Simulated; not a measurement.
# AlAs (F-43m): phonon calculation by linear response

What are the phonon frequencies of AlAs (F-43m)? A script is to give a phonon calculation by linear response; the system is AlAs (F-43m).

Program: the Python package of the program. Level of theory: DFT PBE, plane waves, PAW. These are calculated values, not measurements.

**Measured values to compare with.**

From a printed reference work, data compilation, for a bulk crystal of AlAs at 4 K: band gap 2.229 ± 0.001 eV (an exciton energy, a little under the gap).

The results are compared with them further down.

### Step 1. The system

It takes space group F-43m (No. 216, cubic). The conventional cell has a = 5.661 Å, b = 5.661 Å, c = 5.661 Å, α = 90.00°, β = 90.00°, γ = 90.00°. Around Al (site symmetry -43m) lie 4 As at 2.45 Å. As (site symmetry -43m) is surrounded by 4 Al at 2.45 Å.

No structure file is read: the coordinates are typed or built in the script.

### Step 2. The code

Contents of dfpt_alas.py:

```python
# -*- coding: utf-8 -*-
from pathlib import Path

import dft as az
import numpy as np


def main():
    structure = (
        az.Lattice.of([0.0, 2.8304, 2.8304], [2.8304, 0.0, 2.8304], [2.8304, 2.8304, 0.0])
        .atom("Al", [0.0, 0.0, 0.0])
        .atom("As", [0.25, 0.25, 0.25])
    )

    calc = (
        structure.calculation()
        .functional(az.Functional.PBE)
        .basis(470)
        .occupations(az.OccupationsMethod.FIXED)
        .kpoints(6, 6, 6)
        .phonons("dfpt", points=[(0, 0, 0), (0.5, 0.5, 0.5)])
    )
    out = calc.run(threads=1, runs_dir="runs")
    ph = out.phonons

    for q in ph.qpoints:
        print("q =", np.round(q.q_frac, 3), "1/cm:", " ".join(f"{w:.1f}" for w in q.omega_inv_cm))


if __name__ == "__main__":
    main()
```

### Step 3. Running it

Run with:

```console
$ python dfpt_alas.py
```

Standard output:

```text
q = [0. 0. 0.] 1/cm: -0.0 0.0 0.0 360.0 360.0 360.0
q = [0.5 0.5 0.5] 1/cm: 69.2 69.2 210.7 349.7 349.7 368.7
```

It took 17 s on 1 thread of Intel Xeon Platinum 8259CL at 2.50GHz (Skylake/Cascade Lake), shared host; peak memory 0.58 GiB.

Lines on the test bed's own set-up are left out of the output.

### Step 4. What the engine kept of the run

From the engine's report, whether the script printed it or not:

| item | value |
| --- | --- |
| SCF cycles in all | 7 |
| k-points solved | 16 |
| plane waves | 1067 |
| bands | 13 |
| valence electrons | 18 |
| free energy (eV) | -5394.59187 |
| Fermi level (eV) | 6.372 |
| lowest empty less highest filled level on the mesh, by band count (eV) | 1.441 |

### Step 5. Phonon frequencies

Frequencies in cm⁻¹ (negative: imaginary):

| q | frequencies |
| --- | --- |
| 0.000 0.000 0.000 | 0 0 0 360 360 360 |
| 0.500 0.500 0.500 | 69 69 211 350 350 369 |

### Step 6. What came out

```
                       quantity                               value
                    free energy  -5394.5919 eV (-2697.2959 eV/atom)
                gap on the mesh                             1.44 eV
              highest frequency                            369 cm⁻¹
imaginary modes at these points                                none
```

What this shows: The long-range field of a polar crystal is left out, so longitudinal optical modes near Γ lie too low. All modes computed here are real. The highest lies at 369 cm⁻¹ (11.1 THz). On the mesh the gap is 1.44 eV; the true edges may lie between its points. Against the measured gap of AlAs, 2.229 eV (an exciton energy, a little under the gap; 4 K; a printed reference work, data compilation), the calculated 1.44 eV is off by -35.3 %. 3 values of this kind are on record (2.229 to 3.13 eV); this one was drawn at random among those near their median, those with a stated uncertainty first. Semilocal functionals underestimate gaps, which is the main cause of such a shortfall; excitons and temperature, left out, lower measured gaps and so can't explain it. Reading the output:
- The cell isn't relaxed first, so the values belong to this volume.
- No non-analytic term is added, so at the zone centre the longitudinal optical modes of a polar crystal aren't split off.
- The structure is taken as given; imaginary modes can come from an unrelaxed or unstable start.
